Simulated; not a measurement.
The cell was built from the rocksalt type and relaxed in the same program, and has space group Fm-3m; it needn't be a known or the stable phase.

Input and log of a run on MgTe: DFT, PBE, all-electron LAPW, scalar-relativistic.

```yaml
crystal:
  lattice:
    - [0.0, 2.9878692903, 2.9878692903]
    - [2.9878692903, 0.0, 2.9878692903]
    - [2.9878692903, 2.9878692903, 0.0]
  atoms:
    - { symbol: Mg, position: [0.0, 0.0, 0.0] }
    - { symbol: Te, position: [0.5, 0.5, 0.5] }
kpoints:
  mp_grid: { grid: [11, 11, 11] }
  band_path:
    path:
      - [0.0, 0.0, 0.0]
      - [0.5, 0.0, 0.5]
      - [0.625, 0.25, 0.625]
      - [0.375, 0.375, 0.75]
      - [0.0, 0.0, 0.0]
      - [0.5, 0.5, 0.5]
      - [0.5, 0.25, 0.75]
      - [0.5, 0.0, 0.5]
    npoints: 8
scf:
  occupations: { method: fermi_dirac, width: 0.08 }
hamiltonian:
  xc: pbe
  pseudopotentials: { kind: all_electron, lapw: { basis_error: 0.0005 } }
output:
  forces: true
  stress: true
  eigenvalues: true
  populations: true
  dos: { projected: true, de: 0.2, e_range: [-14, 8] }
```

What the program printed:

```
Mg: projections on atomic orbitals take those of the free atom 1s2 2s2 2p6 3s2, of charge +0.00 (hamiltonian.pseudopotentials.projection_atoms)
Te: projections on atomic orbitals take those of the free atom 1s2 2s2 2p6 3s2 3p6 3d10 4s2 4p6 4d10 5s2 5p4, of charge +0.00 (hamiltonian.pseudopotentials.projection_atoms)
LAPW: plane waves up to 6.901 Å⁻¹, error target 5.0e-4 eV per atom; small_component_spin mean_spin; Mg in spheres of 1.370 Å, 10 of its electrons in bands, Dirac shells []; Te in spheres of 1.618 Å, 24 of its electrons in bands, Dirac shells []
Engine: dft
Pseudopotentials: kind: all_electron
Pseudopotential: Mg, LAPW, valence charge 10, Koelling and Harmon's equation, gaussian nucleus
Pseudopotential: Te, LAPW, valence charge 24, Koelling and Harmon's equation, gaussian nucleus
Functional definition: PBE
  parameter kappa = 0.804
  parameter beta = 0.06672455060314922
  exchange = pbe_x(kappa = kappa, mu = beta*pi^2/3)
  correlation = pbe_c(beta = beta)
Crystal: 2 atoms, lattice volume = 53.348 Å³
Basis set: ecut = 181.44836973600843 eV, 307 PW (Γ), exchange–correlation at level 2
Bands: 21, of which v1, the nominal top of the filled ones, is band 17 counted from 1 (16 counted from 0)
Symmetry: 48 space group operations
Space group: Fm-3m (ITA 225), of the structure as read, at distance tolerance 3.8e-5 Å
k-points: 56 of 1331
Non-local potential: Mg, projectors of the file, none
Non-local potential: Te, projectors of the file, none
Initial density: superposition of atomic densities (chi_scale 0.1, normalization cell, long waves kept (reshape's long-wave potential 0.00 eV rms))
Initial wavefunctions: plane waves of lowest kinetic energy (no species holds an atomic orbital)
Functional: x = pbe(κ = 0.804, μ = 0.2195149727645171), c = pbe(β = 0.06672455060314922)
iter 1 solved again at ethr=1.61e-3 eV; its pass at ethr=1.00e-1 eV (dr2=5.48e-1 eV) is discarded
SCF iter   1: F=—  HF=-190337.590377 eV  |F-HF|=—  |Δ(HF+E_count)|=         —  Δρ=2.16e-2  dr2=5.49e-1  ethr=1.61e-3  ⟨swp⟩=2.0  Hψ=7782  notcnv=0
preconditioner: auto → none  [insulator: Δε(μ)=1.117 eV  Ē_g=9.739 eV  σ=0.080 eV  W_gap=1.00  n_scr=14 (ndim 8)  ℏωp=14.4 eV  f_vac=0.000  D(μ)=0.00/eV (n_scr^D=0)  ε∞_Penn≈3.2]
iter 2 solved again at ethr=8.31e-5 eV; its pass at ethr=1.61e-3 eV (dr2=2.82e-2 eV) is discarded
SCF iter   2: F=—  HF=-190337.391737 eV  |F-HF|=—  |Δ(HF+E_count)|=   1.99e-1  Δρ=5.77e-3  dr2=2.82e-2  ethr=8.31e-5  ⟨swp⟩=2.0  Hψ=6004  notcnv=0
SCF iter   3: F=—  HF=-190337.386874 eV  |F-HF|=—  |Δ(HF+E_count)|=         —  Δρ=2.21e-3  dr2=3.84e-3  ethr=8.30e-5  ⟨swp⟩=2.0  Hψ=3363  notcnv=0
the basis was enlarged: its passes take 87.8 KiB over the memory plan, 1 of 1 planned eigensolver slots
SCF iter   4: F=—  HF=-190337.387360 eV  |F-HF|=—  |Δ(HF+E_count)|=   4.85e-4  Δρ=4.87e-4  dr2=9.03e-5  ethr=1.13e-5  ⟨swp⟩=2.0  Hψ=3365  notcnv=0
SCF iter   5: F=—  HF=-190337.387477 eV  |F-HF|=—  |Δ(HF+E_count)|=   1.17e-4  Δρ=9.70e-5  dr2=5.65e-6  ethr=2.66e-7  ⟨swp⟩=3.0  Hψ=3542  notcnv=0
SCF iter   6: F=—  HF=-190337.387481 eV  |F-HF|=—  |Δ(HF+E_count)|=   4.96e-6  Δρ=8.07e-6  dr2=4.59e-8  ethr=1.66e-8  ⟨swp⟩=3.0  Hψ=3462  notcnv=0
SCF iter   7: F=-190337.387481 eV  HF=-190337.387481 eV  |F-HF|=4.42e-9  |Δ(HF+E_count)|=   4.28e-8  Δρ=1.96e-6  dr2=2.28e-9  ethr=1.35e-10  ⟨swp⟩=3.0  Hψ=3525  notcnv=0
SCF 1 converged in 7 iterations: F = -190337.387481 eV  dr2 = 2.28e-9
NSCF: frozen V_eff on 57 k-points
SCF converged after 7 iterations
Free energy (F): -190337.387481 eV
Harris-Foulkes:  -190337.387481 eV  (|F-HF|=4.42e-9)
Internal energy: -190337.386778 eV  (E = F + TS)
E sigma→0 (E₀):  -190337.387130 eV
Entropy (-TS):   -0.000704 eV (-0.352 meV/atom)
Fermi energy:    8.996698 eV
--- Per-component energies (eV) ---
  E_band       = -1472.281828
  E_kinetic    = 200714.999819
  E_xc         = -5239.863657
  E_electrostatic = -385812.522940  (all electrons and nuclei)
  E_smearing   = -0.000704  (= −TS)
  E_closure    = 0.000000  (closes the sum)
  E_atoms      = -190331.125217  (free atoms, spherical and without spin; not in F)
  Σ components = -190337.387481   (vs F -190337.387481, Δ=0.00e0)
  Basis errors (estimates in eV, not in F): energy 1.8e-4 per atom: plane waves 1.7e-4 (9.1e-5 summed), levels above the bands 2.6e-34, relativity 2.7e-9, radial functions 1.1e-5, core shells 2.4e-11; eigenvalues (radial functions only) 1.0e-6; not estimated: angular momenta, meshes, grids; target (lapw.basis_error) 5.0e-4; muffin-tin radii Mg 1.370 Å, Te 1.618 Å
--- Forces (eV/Å), atoms counted from 1 ---
  atom   1  Mg    -0.00000000     0.00000000     0.00000000
  atom   2  Te     0.00000000    -0.00000000     0.00000000
  max |Σ_I F_I| component: 2.05e-31 eV/Å
--- Stress (GPa, compression-positive) ---
       -0.014688      -0.000000      -0.000000
       -0.000000      -0.014688       0.000000
       -0.000000       0.000000      -0.014688
  P = ⅓ Tr σ = -0.0147 GPa (-0.147 kbar)
--- Band table (eV; the first three rows and the last of 56) ---
  k-point 0: bands = ["-149.6538", "-99.6927", "-99.6927", "-99.6927", "-67.4523", "-34.2059", "-34.2059", "-34.2059", "-27.0394", "-27.0394", "-27.0288", "-27.0288", "-27.0288", "-2.6811", "8.6579", "8.6579", "8.6579", "10.7574", "14.7030", "14.7030", "14.7030"]
  k-point 1: bands = ["-149.6538", "-99.6927", "-99.6927", "-99.6927", "-67.4523", "-34.2060", "-34.2059", "-34.2059", "-27.0393", "-27.0393", "-27.0287", "-27.0287", "-27.0287", "-2.6138", "7.9145", "8.6096", "8.6096", "11.3547", "14.5392", "14.8308", "14.8308"]
  k-point 2: bands = ["-149.6538", "-99.6927", "-99.6927", "-99.6927", "-67.4523", "-34.2062", "-34.2060", "-34.2060", "-27.0392", "-27.0392", "-27.0286", "-27.0284", "-27.0284", "-2.4214", "6.6620", "8.4897", "8.4897", "11.9839", "14.5535", "14.5535", "14.6751"]
  k-point 55: bands = ["-149.6538", "-99.6927", "-99.6927", "-99.6927", "-67.4522", "-34.2065", "-34.2065", "-34.2063", "-27.0397", "-27.0385", "-27.0281", "-27.0276", "-27.0262", "-1.2339", "5.3955", "5.3959", "6.3122", "11.7172", "13.9435", "14.8713", "15.5860"]
--- Löwdin populations: 2 sites ---
  site symbol       q [e]
     0     Mg     10.6469
     1     Te     53.1723
  spilling = 0.002824 (of n_electrons = 64.000000)
```

The run behind this (2 atoms in its input) took 7.6 s of wall time on one thread (processor not recorded). The program was a development build.
